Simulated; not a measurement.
# Ti3Hg: a single-point run

The task is a single-point run on Ti3Hg. The structure is shown as the input types it.

Computed with an electronic-structure code (DFT, PBEsol, all-electron LAPW, scalar-relativistic, unless a step's input says otherwise).

## 1. The structure to begin with

It takes space group Pm-3m (No. 221, cubic). Conventional cell: a = 4.140 Å, b = 4.140 Å, c = 4.140 Å, α = 90.00°, β = 90.00°, γ = 90.00°. Ti (site symmetry 4/mmm) is surrounded by 8 Ti at 2.93 Å and 4 Hg at 2.93 Å. Hg (site symmetry m-3m) has 12 Ti at 2.93 Å as nearest neighbours.

Structure file:

```cif
data_structure
_symmetry_space_group_name_H-M 'Pm-3m'
_symmetry_Int_Tables_number 221
_cell_length_a 4.1399
_cell_length_b 4.1399
_cell_length_c 4.1399
_cell_angle_alpha 90.000
_cell_angle_beta 90.000
_cell_angle_gamma 90.000
_cell_volume 70.96
loop_
_atom_site_label
_atom_site_type_symbol
_atom_site_symmetry_multiplicity
_atom_site_Wyckoff_symbol
_atom_site_fract_x
_atom_site_fract_y
_atom_site_fract_z
_atom_site_occupancy
Ti1 Ti 3 c 0.50000 0.00000 0.50000 1
Hg1 Hg 1 a 0.00000 0.00000 0.00000 1
```

## 2. The run

Contents of input.yaml:

```yaml
crystal:
  lattice:
    - [4.139949, 0.0, 0.0]
    - [0.0, 4.139949, 0.0]
    - [0.0, 0.0, 4.139949]
  atoms:
    - { symbol: Ti, position: [0.5, 0.0, 0.5] }
    - { symbol: Ti, position: [0.0, 0.5, 0.5] }
    - { symbol: Ti, position: [0.5, 0.5, 0.0] }
    - { symbol: Hg, position: [0.0, 0.0, 0.0] }
kpoints:
  mp_grid: { grid: [9, 9, 9] }
  band_path:
    path:
      - [0.0, 0.0, 0.0]
      - [0.0, 0.5, 0.0]
      - [0.5, 0.5, 0.0]
      - [0.0, 0.0, 0.0]
      - [0.5, 0.5, 0.5]
      - [0.0, 0.5, 0.0]
      - [0.5, 0.5, 0.5]
      - [0.5, 0.5, 0.0]
    npoints: 14
scf:
  occupations: { method: fermi_dirac, width: 0.03 }
  max_iter: 80
hamiltonian:
  xc: pbesol
  pseudopotentials: { kind: all_electron, lapw: { basis_error: 0.001 } }
output:
  forces: true
  stress: true
  eigenvalues: true
  populations: true
magnetization:
  spin_polarized: true
  initial_magnetization: 40
```

Started as:

```bash
> dft run input.yaml --threads 1 --pin off --max-ram 4096MiB --backend cpu --events-out ev --progress --plain --runs-dir out
```

Q: Will this input give a usable result? If not, why, and what should change?

The program finished normally, with warnings (given moment on shells, seeded moment not kept). Its log warns: «where an SCF of this run starts from atoms to list the orders of its open shells, Ti (sites 0, 1, 2, from 0) starts with 2.00 μB on its 3d shell ...»

In the input, magnetization.spin_polarized is true; magnetization.initial_magnetization is 40. The danger in general: unrealistic starting moment. The run ends with a total moment of 0.00 μB. It still converged here, which does not make the setting sound.

Run again and compare: delete magnetization.spin_polarized and magnetization.initial_magnetization (the default then holds).

Time and hardware: the run behind this (4 atoms in its input) took 2.1 min of wall time on one thread of Intel Xeon 6975P-C (Granite Rapids). The host was shared with other jobs. The program was a development build.
